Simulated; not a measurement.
Theory: DFT PBE, scalar-relativistic, plane waves, PAW. Settings: cutoff 420 eV, Γ-centred meshes spaced at most about 0.3 Å⁻¹ (2π included), Gaussian smearing. No spin polarisation.

All energies are static (0 K, no zero-point motion).

Two relaxed structures of GaB2As3:

1.

```cif
data_structure
_symmetry_space_group_name_H-M 'Cmc2_1'
_symmetry_Int_Tables_number 36
_cell_length_a 10.7995
_cell_length_b 6.2395
_cell_length_c 5.9174
_cell_angle_alpha 90.000
_cell_angle_beta 90.000
_cell_angle_gamma 90.000
_cell_volume 398.73
loop_
_atom_site_label
_atom_site_type_symbol
_atom_site_symmetry_multiplicity
_atom_site_Wyckoff_symbol
_atom_site_fract_x
_atom_site_fract_y
_atom_site_fract_z
_atom_site_occupancy
Ga1 Ga 4 a 0.50000 0.33046 0.49985 1
B1 B 8 b 0.32756 0.84415 0.50167 1
As1 As 8 b 0.31320 0.84731 0.14160 1
As2 As 4 a 0.50000 0.28642 0.09161 1
```

2.

```cif
data_structure
_symmetry_space_group_name_H-M 'I-4m2'
_symmetry_Int_Tables_number 119
_cell_length_a 3.5835
_cell_length_b 3.5835
_cell_length_c 15.7058
_cell_angle_alpha 90.000
_cell_angle_beta 90.000
_cell_angle_gamma 90.000
_cell_volume 201.68
loop_
_atom_site_label
_atom_site_type_symbol
_atom_site_symmetry_multiplicity
_atom_site_Wyckoff_symbol
_atom_site_fract_x
_atom_site_fract_y
_atom_site_fract_z
_atom_site_occupancy
Ga1 Ga 2 a 0.00000 0.00000 0.00000 1
B1 B 4 e 0.50000 0.50000 0.17515 1
As1 As 4 f 0.50000 0.00000 0.39864 1
As2 As 2 c 0.00000 0.50000 0.25000 1
```

Question: Which is lower in energy, and by how much?

Answer: Cell 1 is lower, by 62 meV/atom. Cell 1 has Ga and B ordered on wurtzite sites, space group Cmc2_1 (No. 36), 16.6 Å³/atom and a gap of 0.90 eV on its mesh; cell 2 has Ga and B ordered on zinc blende sites, space group I-4m2 (No. 119), 16.8 Å³/atom and a gap of 0.51 eV. Counting As atoms around B and Ga (those within 1.25 times the shortest such distance or 1.15 times the sum of covalent radii, 1.27 where that leaves under three), cell 1 and cell 2 both have Ga 4, B 4. Both come from invented guesses.

Kohn–Sham gaps at this level usually fall short of measured ones. Cells relaxed within their symmetry can be saddle points.
